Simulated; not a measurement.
All numbers below come from an electronic-structure code, DFT PBE, scalar-relativistic, plane waves, PAW. All cells share a 420 eV cutoff and Γ-centred k meshes spaced at most about 0.3 Å⁻¹ (about 0.25 or finer for metals, 2π included). No spin polarisation.

These are static total energies at zero pressure.

Two relaxed structures of Ir₄Ru:

A.

```
CELL_PARAMETERS angstrom
-3.04885 3.04885 1.92836
3.04885 -3.04885 1.92836
3.04885 3.04885 -1.92836
ATOMIC_POSITIONS crystal
Ru 0.50000 0.50000 0.00000
Ir 0.89870 0.70112 0.59982
Ir 0.29888 0.89870 0.19758
Ir 0.70112 0.10130 0.80242
Ir 0.10130 0.29888 0.40018
```

B.

```
CELL_PARAMETERS angstrom
2.74446 0.00000 0.00000
-1.37223 2.37677 0.00000
0.00000 0.00000 22.06514
ATOMIC_POSITIONS crystal
Ru 0.33333 0.66667 0.25000
Ru 0.66667 0.33333 0.75000
Ir 0.33333 0.66667 0.65235
Ir 0.33333 0.66667 0.84765
Ir 0.33333 0.66667 0.05050
Ir 0.33333 0.66667 0.44950
Ir 0.66667 0.33333 0.94950
Ir 0.66667 0.33333 0.15235
Ir 0.66667 0.33333 0.34765
Ir 0.66667 0.33333 0.55050
```

Question: Which would you expect to be lower, and how large is the difference?

Answer: A is lower, by 53 meV/atom. A has Ru and Ir ordered on fcc sites, space group I4/m (No. 87), 14.3 Å³/atom and no gap on its mesh; B has Ru and Ir ordered on hcp sites, space group P6_3/mmc (No. 194), 14.4 Å³/atom and no gap. Counting all near atoms (those within 1.25 times the shortest distance at each site), A and B both have Ru 12, Ir 12. Both come from invented guesses. Shaken at random and relaxed again, A came back.

Spin–orbit coupling, which can matter for Ir, is left out. Cells without such a test can be saddle points.
